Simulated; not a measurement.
The calculation used DFT PBE, scalar-relativistic, plane waves, PAW. Settings: cutoff 420 eV, Γ-centred meshes spaced at most about 0.3 Å⁻¹, and about 0.25 Å⁻¹ or finer for metals (2π included), Gaussian smearing. No spin polarisation.

These are static total energies at zero pressure.

Two relaxed structures of LiBiS3:

A. Space group Pm-3m (No. 221), cubic, a = 4.561 Å. Li is surrounded by 6 S at 2.28 Å; Bi is surrounded by 12 S at 3.23 Å; around S lie 2 Li at 2.28 Å, 4 Bi at 3.23 Å and 8 S at 3.23 Å.

B. Space group Pm-3m (No. 221), cubic, a = 5.258 Å. Around Li lie 12 S at 3.72 Å (long contacts); around Bi lie 6 S at 2.63 Å; around S lie 2 Bi at 2.63 Å, 4 Li at 3.72 Å and 8 S at 3.72 Å.

Problem. Which form is favoured at zero pressure, and by what margin per atom?

Solution. A is lower, by 10 meV/atom. A has the cubic perovskite type, space group Pm-3m (No. 221), 19.0 Å³/atom and no gap on its mesh; B has the cubic perovskite type, space group Pm-3m (No. 221), 29.1 Å³/atom and no gap. Counting S atoms around Bi and Li (those within 1.25 times the shortest such distance or 1.15 times the sum of covalent radii; the shortest distance is added where it is long for a bond), A has Li 6, Bi 12 from 3.2 Å and B has Li 12 from 3.7 Å, Bi 6. The denser one is the lower, and pressure would at first widen the difference. Even the lower one lies +0.12 eV/atom against the reference forms of the elements (uncorrected), so neither is stable at this level. Both come from invented guesses.

The k mesh leaves some 4 meV/atom of noise in the energy of each metallic cell. Spin–orbit coupling, which can matter for Bi, is left out. Cells relaxed within their symmetry can be saddle points.
